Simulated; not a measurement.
Structure search for Sr2SnO3

These are results of DFT PBE, scalar-relativistic, plane waves, PAW, not measurements. Settings: cutoff 420 eV, Γ-centred meshes spaced at most about 0.3 Å⁻¹, and about 0.25 Å⁻¹ or finer for metals (2π included), Gaussian smearing. No spin polarisation.

Formation energies are uncorrected and refer to the elements' standard structures at the same level (O₂ as a molecule). The references include grey tin.

These are static total energies at zero pressure. Only the structures computed here compete, so a lower one can exist. The zero gap of P4/mmm may come from the functional, which often closes small gaps.

Invented guesses were relaxed alike, and ends that match in structure were merged. ΔE counts from the first row. Coordination counts O atoms around Sn and Sr (those within 1.25 times the shortest such distance or 1.15 times the sum of covalent radii; the shortest distance is added where it is long for a bond). The ends were matched against large subsets of the Crystallography Open Database and the Materials Project, so a missing match doesn't prove that a structure is unreported.

```tsv
#	reached from	type and space group	atoms	Å³/atom	coordination	ΔE (meV/atom)	gap on mesh (eV)	in databases
1	LaGe2Ir3 type (P6/mmm)	P6/mmm (No. 191)	6	19.9	Sr 6, Sn 12 from 3.6 Å	0	0.00	no match
2	random cell	P4mm (No. 99)	6	19.5	Sr 4, Sn 4	68	0.00	no match
3	random cell	P4/mmm (No. 123)	6	29.3	Sr 1, Sn 4	736	0.00	no match
```

The lowest: Space group P6/mmm (No. 191), hexagonal, a = 6.482 Å, c = 3.277 Å. Around Sr lie 6 O at 2.49 Å, 2 Sr at 3.28 Å, 3 Sn at 3.74 Å and 3 Sr at 3.74 Å; Sn has 2 Sn at 3.28 Å, 12 O at 3.63 Å and 6 Sr at 3.74 Å; O is surrounded by 4 Sr at 2.49 Å, 6 O at 3.24–3.28 Å and 4 Sn at 3.63 Å. Its energy over the elements is −1.46 eV/atom. A negative formation energy is needed for stability but isn't enough: competing phases decide. An observed structure of this formula, if there is one, may be missing.

```
Sr Sn O
1.0
     6.48189    0.00000    0.00000
    -3.24094    5.61348    0.00000
     0.00000    0.00000    3.27750
Sr Sn O
2 1 3
Direct
  0.33333 0.66667 0.50000
  0.66667 0.33333 0.50000
  0.00000 0.00000 0.50000
  0.00000 0.50000 0.00000
  0.50000 0.00000 0.00000
  0.50000 0.50000 0.00000
```

The second: Space group P4mm (No. 99), tetragonal, a = 4.790 Å, c = 5.102 Å. Around Sr lie 3 O at 2.40–2.46 Å, 1 O at 2.64 Å, 4 Sr at 3.39 Å, 2 Sn at 3.39 Å and 2 Sn at 3.61 Å; Sn is surrounded by 4 O at 2.41 Å, 4 Sr at 3.39 Å and 4 Sr at 3.61 Å; O on a site of symmetry 2mm has 2 Sn at 2.41 Å, 1 Sr at 2.46 Å and 1 Sr at 2.64 Å; O on a site of symmetry 4mm is surrounded by 4 Sr at 2.40 Å. Counting O atoms around Sn and Sr, the first has Sr 6, Sn 12 from 3.6 Å and the second has Sr 4, Sn 4. Cells relaxed within their symmetry can be saddle points.

```
Sr Sn O
1.0
     4.79018    0.00000    0.00000
     0.00000    4.79018    0.00000
     0.00000    0.00000    5.10241
Sr Sn O
2 1 3
Cartesian
  2.3951 0.0000 2.3481
  0.0000 2.3951 2.3481
  2.3951 2.3951 4.7464
  2.3951 0.0000 4.9929
  0.0000 2.3951 4.9929
  0.0000 0.0000 2.4256
```

Some candidate types were left out of the draw beforehand, so a known form may be missing.
